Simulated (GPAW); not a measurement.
A run of GPAW 26.7.0 is set up as follows.

The input run.py:

```python
from ase.dft.bandgap import bandgap
from ase.io import read, write
from ase.units import GPa
from gpaw import GPAW, PW

atoms = read('POSCAR')

calc = GPAW(mode=PW(600),
            xc='revPBE',
            kpts={'size': (8, 8, 7), 'gamma': True},
            occupations={'name': 'fermi-dirac', 'width': 0.05},
            nbands=19,
            convergence={'density': 1e-05, 'energy': 1e-05},
            maxiter=150,
            txt='gpaw.txt')
atoms.calc = calc
energy = atoms.get_potential_energy()
forces = atoms.get_forces()
stress = atoms.get_stress()
calc.write('gs.gpw')
write('result.traj', atoms)
print(f'Energy: {energy:.6f} eV')
print('Forces (eV/A):')
print(forces.round(4))
print('Stress (GPa):', (stress / GPa).round(3))
print('Fermi level:', round(calc.get_fermi_level(), 4), 'eV')
print(f'Gap: {bandgap(calc)[0]:.4f} eV, direct: {bandgap(calc, direct=True)[0]:.4f} eV')

path = atoms.cell.bandpath('GXSRAZGYX1A1TY,ZT', npoints=100, eps=1e-4)
bs_calc = calc.fixed_density(kpts=path, symmetry='off', nbands=30,
                             convergence={'bands': 'CBM+6.0', 'eigenstates': 1e-6}, txt='bands.txt')
bs = bs_calc.band_structure()
bs.write('bs.json')
print(f'Gap on the path: {bandgap(bs_calc)[0]:.4f} eV')
```

Contents of POSCAR:

```
SnS
1.0
    2.2852300000     -2.7595200000      0.0000000000
    2.2852300000      2.7595200000      0.0000000000
    0.0000000000      0.0000000000      3.6137600000
Sn S
1 1
Direct
    0.0000000000      0.0000000000      0.0000000000
    0.5000000000      0.5000000000      0.5000000000
```

Potentials or basis: the program's PAW data sets (release 1.2.1) made for this functional, pw.

Launch:

```sh
$ OMP_NUM_THREADS=1 python run.py
```

What does it give for the band gap along the path?

None (metal or under the smearing width).

What does it give for the pressure?

1.4 GPa.

Levels at the corners of the path, in eV from the Fermi level:
| point | band 6 | band 7 | band 8 | band 9 | band 10 | band 11 | band 12 | band 13 | band 14 |
| --- | --- | --- | --- | --- | --- | --- | --- | --- | --- |
| Γ | -13.67 | -5.40 | -2.71 | -2.35 | -1.23 | 4.49 | 4.93 | 5.02 | 6.34 |
| X | -12.00 | -6.67 | -5.11 | -3.16 | -0.99 | 3.26 | 3.87 | 4.95 | 6.55 |
| S | -12.52 | -8.41 | -1.27 | -1.15 | -0.15 | 0.77 | 3.24 | 3.46 | 7.17 |
| R | -11.78 | -5.93 | -5.21 | -5.19 | -0.85 | 3.16 | 4.72 | 6.13 | 6.67 |
| A | -11.51 | -4.96 | -3.58 | -3.34 | -3.18 | -1.34 | 0.41 | 1.34 | 11.53 |
| Z | -12.57 | -8.54 | -1.40 | -0.53 | 0.29 | 0.61 | 2.93 | 4.43 | 6.73 |
| Γ | -13.67 | -5.40 | -2.71 | -2.35 | -1.23 | 4.49 | 4.93 | 5.02 | 6.34 |
| Y | -11.96 | -5.46 | -5.28 | -4.77 | -1.02 | 3.22 | 4.67 | 5.68 | 6.05 |
| X1 | -12.00 | -6.67 | -5.11 | -3.16 | -0.99 | 3.26 | 3.87 | 4.95 | 6.55 |
| A1 | -11.51 | -4.96 | -3.58 | -3.34 | -3.18 | -1.34 | 0.41 | 1.34 | 11.53 |
| T | -11.50 | -5.08 | -3.30 | -2.93 | -1.96 | -1.54 | -0.65 | -0.36 | 12.20 |
| Y | -11.96 | -5.46 | -5.28 | -4.77 | -1.02 | 3.22 | 4.67 | 5.68 | 6.05 |
| Z | -12.57 | -8.54 | -1.40 | -0.53 | 0.29 | 0.61 | 2.93 | 4.43 | 6.73 |
| T | -11.50 | -5.08 | -3.30 | -2.93 | -1.96 | -1.54 | -0.65 | -0.36 | 12.20 |

Caveat: spin-orbit coupling is left out, which moves the levels of the heavy elements.

Timing: the revPBE band structure behind this (2 atoms in its input) took 63 s of wall time on one thread of Arm Neoverse V2. The host was shared with other jobs, which can slow a run.
